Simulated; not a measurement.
**Re₃B: rattling a relaxed structure**

It was reached by relaxing an invented guess, and it needn't be the stable form of this composition.

Computed with an electronic-structure code, DFT PBE, scalar-relativistic, plane waves, PAW. Settings: cutoff 420 eV, Γ-centred mesh 12×12×6 on the computed 4-atom cell, Gaussian smearing of 0.10 eV; no spin polarisation.

The cell below (4 atoms, space group P-6m2 (No. 187)) is relaxed within its symmetry.

```
CELL_PARAMETERS angstrom
2.84170 0.00000 0.00000
-1.42085 2.46099 0.00000
0.00000 0.00000 7.34147
ATOMIC_POSITIONS crystal
Re 0.66667 0.33333 0.00000
Re 0.33333 0.66667 0.70171
Re 0.33333 0.66667 0.29829
B 0.66667 0.33333 0.50000
```

For the test a repeat of it with 8 atoms (edges 2.84, 2.84, 14.68 Å) was strained at random (σ = 1.5 % a component), the atoms were moved at random (σ = 0.10 Å), and all was relaxed again on a coarse 12×12×2 mesh (in the run’s order of axes) with 0.20 eV smearing, with no symmetry imposed.

Spin–orbit coupling, which can matter for Re, is left out.

Question: Does it come back?

Answer: It returns, within 1 meV/atom of the unmoved cell on that mesh and with the same symmetry when read at 0.1 Å. So it is stable against the distortions that fit this cell and that this random move excites. Modes that don't fit the cell aren't tested.

Wall times, where recorded: PBE single point (8 atoms), 7.4 s; PBE cell relaxation (2 runs, 4 to 8 atoms), 26 s to 3.6 min each. They ran on one thread of Intel Xeon 6975P-C (Granite Rapids). Launch command: `dft run input.yaml --threads 1 --pin off --max-ram 2560MiB --backend cpu --events-out ev --progress --plain --runs-dir out`. This isn't a like-for-like benchmark. The hosts were shared, and the program was a development build.
